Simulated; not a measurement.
Theory: DFT PBE, scalar-relativistic, plane waves, PAW. Each cell gets a short relaxation within its symmetry: 420 eV, a coarse mesh through Γ, smearing of 0.15 eV, at most 16 steps to 0.08 eV/Å and 0.8 GPa. No spin polarisation. Energies are free energies per atom, good to about 0.1 eV/atom between metallic cells, end volumes are rough, and groups of ends are read at 0.1 Å.

Two trial cells of Zn₂CdSe₃, not yet relaxed:

A.

Space group P4mm (No. 99). a = 4.158 Å, b = 4.158 Å, c = 8.966 Å, α = 90.00°, β = 90.00°, γ = 90.00°
```
atom  site  symmetry       x       y       z
  Zn    2c      2mm. 0.0000  0.5000  0.3061
  Cd    1b       4mm  0.5000  0.5000  0.6185
  Se    1a       4mm  0.0000  0.0000  0.7841
  Se    1b       4mm  0.5000  0.5000  0.1377
  Se    1b       4mm  0.5000  0.5000  0.3612
```

B.

Space group I-4m2 (No. 119). a = 4.100 Å, b = 4.100 Å, c = 17.400 Å, α = 90.00°, β = 90.00°, γ = 90.00°
```tsv
atom	site	symmetry	x	y	z
Zn	4e	2mm.	0.5000	0.5000	0.1667
Cd	2a	-4m2	0.0000	0.0000	0.0000
Se	2c	-4m2	0.0000	0.5000	0.2500
Se	4f	2mm.	0.5000	0.0000	0.0833
```

Question: Which is lower as given, and which after relaxing?

Answer: As given, B is lower by 2.02 eV/atom. Relaxed, B is lower by 0.55 eV/atom, so the order holds. A goes from P4mm at 25.8 Å³/atom to P4mm at 24.5 Å³/atom and gains 1.52 eV/atom. B goes from I-4m2 at 24.4 Å³/atom to I-4m2 at 25.5 Å³/atom and gains 0.06 eV/atom. The closest pair in A goes from Se–Se at 2.00 Å to Zn–Se at 2.60 Å. The closest pair in B goes from Cd–Se and Zn–Se at 2.51 Å to Zn–Se at 2.50 Å. At the end: counting Se atoms around Cd and Zn (those within 1.25 times the shortest such distance or 1.15 times the sum of covalent radii), A has Zn 4, Cd 6 and B has Zn 4, Cd 4.

Of two of the runs behind this (PBE cell relaxation; inputs of 6 atoms), the shorter took 98 s of wall time and the longer 3 min, on one thread of Intel Xeon at 2.5 GHz (Skylake/Cascade Lake). Launch command: `dft run input.yaml --threads 1 --pin off --max-ram 2560MiB --backend cpu --events-out ev --progress --plain --runs-dir out`. The hosts were shared, and the program was a development build.
